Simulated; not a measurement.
The calculation used DFT PBE, scalar-relativistic, plane waves, PAW. Settings: cutoff 420 eV, Γ-centred meshes spaced at most about 0.3 Å⁻¹, and about 0.25 Å⁻¹ or finer for metals (2π included), Gaussian smearing. No spin polarisation.

All energies are static (0 K, no zero-point motion).

Two forms of B₃C₄ were relaxed alike.

1. Space group P6/m (No. 175), hexagonal, a = 7.029 Å, c = 4.850 Å. B has 2 C at 1.51–1.57 Å and 1 B at 1.74 Å; around C on a site of symmetry m lie 2 C at 1.42 Å and 1 B at 1.57 Å; C on a site of symmetry -6 is surrounded by 3 B at 1.51 Å.

2. Space group R-3m (No. 166), trigonal, a = 5.238 Å, c = 18.497 Å. B is surrounded by 2 C at 1.52 Å and 1 B at 1.84 Å; C on a site of symmetry 3m has 3 C at 1.43 Å; C on a site of symmetry m is surrounded by 1 C at 1.43 Å and 2 B at 1.52 Å.

Problem. Which would you expect to be lower, and how large is the difference?

Solution. Cell 1 is lower, by 125 meV/atom. Cell 1 has space group P6/m (No. 175), 14.8 Å³/atom and no gap on its mesh; cell 2 has space group R-3m (No. 166), 10.5 Å³/atom and no gap. Cell 1 and cell 2 both hold B–B pairs and C–C units of three or more atoms. Even the lower one lies +0.50 eV/atom against the reference forms of the elements (uncorrected), so neither is stable at this level. Both come from invented guesses. The lowest form computed isn't among them: it has space group R-3m (No. 166), 8.1 Å³/atom and lies 193 meV/atom below the best shown.

Weakly bound directions are ill-defined at this level, which has no dispersion term (P6/m, R-3m), and this can change margins and order among such cells. Cells relaxed within their symmetry can be saddle points. Some candidate types were left out of the draw beforehand, so a known form may be missing.

The P6/m form is favoured over the R-3m one shown, although it is the more open of the two. The lowest form is denser than both, so energy doesn't follow density across the three.

The carbon units suggest a reason. The distances and site symmetries in P6/m fit six-membered carbon rings, which can delocalise their π electrons as in an arene. Those in R-3m fit a branched four-carbon unit, for which no classical structure pairs all the π electrons within the carbon skeleton. The B–B contact of 1.84 Å there is also long for a two-centre bond, against 1.74 Å in P6/m. The energies don't separate these contributions.

Both networks leave boron short of electrons, a shortage that elemental boron and boron-rich carbides relieve through multicentre bonding in clusters. This probably contributes to the positive energies against the elements, which even the lowest form retains. Whether the branched unit would carry a local moment, and so narrow the difference, remains open.
